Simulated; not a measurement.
**5 guesses for ZrHgSb₃S₃ and where they end**

Theory: DFT PBE, scalar-relativistic, plane waves, PAW. All cells share a 420 eV cutoff and Γ-centred k meshes spaced about 0.3 Å⁻¹ or finer (0.25 for metals, 2π included). No spin polarisation in the final relaxations.

Each guess was relaxed in cell and atoms at zero pressure, within the symmetry of its start. Temperature and zero-point effects are left out. Coordination counts S atoms around Hg, Sb and Zr (those within 1.25 times the shortest such distance or 1.15 times the sum of covalent radii; a plus sign parts nearer from farther groups; the shortest distance is added where it is long for a bond; a slash parts the counts of unlike sites).

```csv
guess,made from,start group,V start (Å³/atom),end group,V end (Å³/atom),coordination at the end,gap on mesh (eV),E over the lowest end (meV/atom)
1,random cell,Immm,30.8,Immm,25.2,"Zr 4, Hg 2+2 from 3.1 Å, Sb 5/12 from 4.0 Å",0,17
2,random cell,Cmm2,27.7,Cmm2,28.1,"Zr 2, Hg 2+2 from 3.2 Å, Sb 1/2",0,84
3,random cell,R3m,30.4,R3m,48.8,"Zr 3, Hg 3 from 3.4 Å, Sb 1",0,0
4,GaSi3C3N type,Pm,20.8,?,?,?,?,?
5,random cell,C2/m,24.4,C2/m,25.0,"Zr 2+2, Hg 2 from 3.1 Å, Sb 2/2+6 from 3.2 Å",0,120
```

Guess 4 as it starts:

Space group Pm (No. 6). a = 6.363 Å, b = 3.878 Å, c = 6.728 Å, α = 90.00°, β = 90.25°, γ = 90.00°
```json
{"atom": "Zr", "site": "1b", "symmetry": "m", "x": "0.4915", "y": "0.5000", "z": "0.8367"}
{"atom": "Hg", "site": "1a", "symmetry": "m", "x": "0.6339", "y": "0.0000", "z": "0.6460"}
{"atom": "Sb", "site": "1a", "symmetry": "m", "x": "0.9918", "y": "0.0000", "z": "0.6627"}
{"atom": "Sb", "site": "1a", "symmetry": "m", "x": "0.5026", "y": "0.0000", "z": "0.3347"}
{"atom": "Sb", "site": "1b", "symmetry": "m", "x": "0.9986", "y": "0.5000", "z": "0.1691"}
{"atom": "S", "site": "1b", "symmetry": "m", "x": "0.0961", "y": "0.5000", "z": "0.8307"}
{"atom": "S", "site": "1b", "symmetry": "m", "x": "0.6291", "y": "0.5000", "z": "0.1846"}
{"atom": "S", "site": "1a", "symmetry": "m", "x": "0.1282", "y": "0.0000", "z": "0.3355"}
```

Problem. Predict the end of this guess and its energy over the lowest end.

Solution. It ends in space group Pm (No. 6), with a = 7.422 Å, b = 3.963 Å, c = 7.837 Å, β = 101.7°, 28.2 Å³/atom and no gap. It lies 8 meV/atom over the lowest end, above guess 3 and below guess 1. The shortest distance is 2.47 Å (Zr–S) in this end and 2.41 Å (Zr–S) in the lowest (guess 3). The lowest (guess 3) holds Sb–Sb units of three or more atoms (shortest 2.95 Å); in this end the shortest Sb–Sb distance is 3.26 Å, near bonding range too.

```
Zr Hg Sb S
1.0
     7.42177    0.00000    0.00000
     0.00000    3.96337    0.00000
    -1.59053    0.00000    7.67440
Zr Hg Sb S
1 1 3 3
Direct
  0.08977 0.50000 0.56953
  0.40327 0.00000 0.48904
  0.28342 0.00000 0.81205
  0.77553 0.00000 0.45092
  0.84052 0.50000 0.13843
  0.20277 0.50000 0.28591
  0.81652 0.50000 0.70391
  0.58820 0.00000 0.02210
```

Energies over the elements count from the elements' standard structures at the same level, with no fitted energy shifts. The references include crystalline Hg.

Problem. Is the lowest end bound against the elements?

Solution. Yes: its formation energy is −0.23 eV/atom. It lies below the elements, which doesn't yet make it stable against other compounds or structures.

The k mesh leaves some 4 meV/atom of noise in the energy of each metallic cell. No dispersion correction is applied, so the spacing and binding between layers, chains or molecules are poorly described (Cmm2), and this can change margins and order among such cells. Spin–orbit coupling, which can matter for Hg and Sb, is left out. In R3m, Pm, Immm, Cmm2, C2/m an odd number of electrons in the primitive cell allows no gap without spin; a larger cell or a magnetic state could open one. The reference form of S is held partly by dispersion forces, which this level lacks. Cells relaxed within their symmetry can be saddle points. A lower structure may well exist outside this small set. Some types were kept out of the candidates beforehand, so the set may lack a known form.

Run times: 10 of the runs behind this (inputs of 8 atoms; 2 unconverged or failed) lasted 2.2 to 11 min of wall time each (median 5.1 min), on one thread of Arm Neoverse V1. Launch command: `dft run input.yaml --threads 1 --pin off --max-ram 2560MiB --backend cpu --events-out ev --progress --plain --runs-dir out`. The hosts were shared with other jobs. The program was a development build.
